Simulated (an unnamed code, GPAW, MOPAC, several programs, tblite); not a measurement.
**NiO2 (1T monolayer) from semi-empirical methods to plane-wave DFT**

NiO2 (1T monolayer), relaxed with r2SCAN in the unnamed code, was computed with several methods. The sheet's in-plane cell has a = 2.774 Å, b = 2.774 Å (γ = 120.0°), and its outermost atoms lie 1.88 Å apart along the normal. Ni has 6 O at 1.86 Å; O has 3 Ni at 1.86 Å. (Calculated; spin-unpolarised; the phase may be known or hypothetical.)

```cif
data_structure
_symmetry_space_group_name_H-M 'P 1'
_symmetry_Int_Tables_number 1
_cell_length_a 2.7735
_cell_length_b 2.7735
_cell_length_c 28.1521
_cell_angle_alpha 90.000
_cell_angle_beta 90.000
_cell_angle_gamma 120.000
_cell_volume 187.54
loop_
_atom_site_label
_atom_site_type_symbol
_atom_site_fract_x
_atom_site_fract_y
_atom_site_fract_z
_atom_site_occupancy
Ni1 Ni 0.00000 0.00000 0.31969 1
O1 O 0.33333 0.66667 0.35310 1
O2 O 0.66667 0.33333 0.28628 1
```
The sheet repeats along a and b alone.

Gaps and times are for a single point on this cell. Times are rough, from shared hosts (Arm Neoverse V1), and each method has its own mesh and cell size. PM6 (MOPAC), PM7 (MOPAC), GFN1-xTB (tblite), GFN2-xTB (tblite) treat a cluster of cells at its zone centre, which samples few k points: where these miss a band edge, the gap comes out too large for that reason alone. Gaps from k meshes are read at a limited set of points (mesh, symmetry points, PBE's band edges), so each method's own least gap may be somewhat smaller. xTB and the PM methods were fitted mostly to molecules, and can miss a solid's gap by electronvolts. Minimal bases can be far off for gaps. The open d shell was run without spin, which may not be the ground state of these methods, hybrids least of all. GLLB-SC's gap includes the derivative discontinuity. d marks a direct gap, i an indirect one (no mark: not told apart).

| method | kind | gap (eV) | atoms computed | processor time |
| --- | --- | --- | --- | --- |
| GFN1-xTB (tblite) | tight binding | 1.93 | 48 | – |
| GFN2-xTB (tblite) | tight binding | 2.06 | 48 | – |
| PM6 (MOPAC) | semi-empirical | 8.33 | 48 | – |
| light PBE (260 eV and a coarse mesh) | light plane-wave | 1.40 i | 3 | 2.2 s |
| PBE | semilocal | 1.38 i | 3 | 7.3 s |
| PM7 (MOPAC) | semi-empirical | 6.49 | 48 | – |
| PBE/single zeta (GPAW) | small basis | 1.24 i | 3 | – |
| r2SCAN | semilocal | 1.84 i | 3 | 23 s |
| GLLB-SC (GPAW) | model potential | 2.62 | 3 | – |
